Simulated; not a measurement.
Trial structure of Sb2O5, not yet relaxed:

```cif
data_structure
_symmetry_space_group_name_H-M 'P 1'
_symmetry_Int_Tables_number 1
_cell_length_a 6.7277
_cell_length_b 6.7277
_cell_length_c 3.8874
_cell_angle_alpha 90.000
_cell_angle_beta 90.000
_cell_angle_gamma 120.000
_cell_volume 152.38
loop_
_atom_site_label
_atom_site_type_symbol
_atom_site_fract_x
_atom_site_fract_y
_atom_site_fract_z
_atom_site_occupancy
Sb1 Sb 0.33333 0.66667 0.50000 1
Sb2 Sb 0.66667 0.33333 0.50000 1
O1 O 0.33333 0.66667 0.09003 1
O2 O 0.00000 0.50000 0.50000 1
O3 O 0.50000 0.50000 0.50000 1
O4 O 0.50000 0.00000 0.50000 1
O5 O 0.66667 0.33333 0.90997 1
```

Computed with an electronic-structure code, DFT PBE, scalar-relativistic, plane waves, PAW. Cutoff 420 eV; k points 3×3×4 on the computed 7-atom cell (Γ-centred); Gaussian smearing, width 0.10 eV; no spin polarisation.

The zero of energy is the elements' standard structures at the same level (O₂ as a molecule); no fitted shifts are applied.

Problem. How far from equilibrium is it?

Solution. The pressure is 15.9 GPa (the mean over three directions, positive in compression), the largest force is 19.38 eV/Å, and the energy is −0.17 eV/atom against the elements. The shortest distance is 1.59 Å, so close that the PAW spheres overlap strongly and these values are rough.

Problem. Is it a good guess?

Solution. A rough one: relaxing gains about 0.76 eV/atom (the start's value is from the coarse mesh, so the gain is rough) in 10 ionic steps and ends at −0.93 eV/atom on the finer mesh. The symmetry goes from P-3m1 (No. 164) to P6/mmm (No. 191). The volume per atom shrinks by 2.4 %, from 21.8 to 21.2 Å³. The shortest distance goes from 1.59 Å (Sb–O) to 1.92 Å (Sb–O). Conventional cell: a = 6.664 Å, c = 3.866 Å. Sb is surrounded by 5 O at 1.92–1.93 Å; around O on a site of symmetry -6m2 lie 2 Sb at 1.93 Å; O on a site of symmetry mmm has 2 Sb at 1.92 Å.

The last run used a 6×6×10 mesh (in the run's order of axes) for its 7-atom cell and Gaussian smearing of 0.10 eV. These runs have no spin–orbit coupling, which can matter for Sb. The relaxation can't lower the symmetry of the start, and the grade says only how near the guess is to its own end. Symmetry constrained the relaxation, so the result can be a saddle point.

Wall times with 7 atoms in the input, where recorded: PBE single point, 4.1 s; PBE cell relaxation (2 runs), 28 to 57 s each. They ran on one thread of Arm Neoverse V1. Launch command: `dft run input.yaml --threads 1 --pin off --max-ram 2560MiB --backend cpu --events-out ev --progress --plain --runs-dir out`. The times give a sense of scale, and aren't a controlled comparison. The hosts were shared, and the program was a development build.
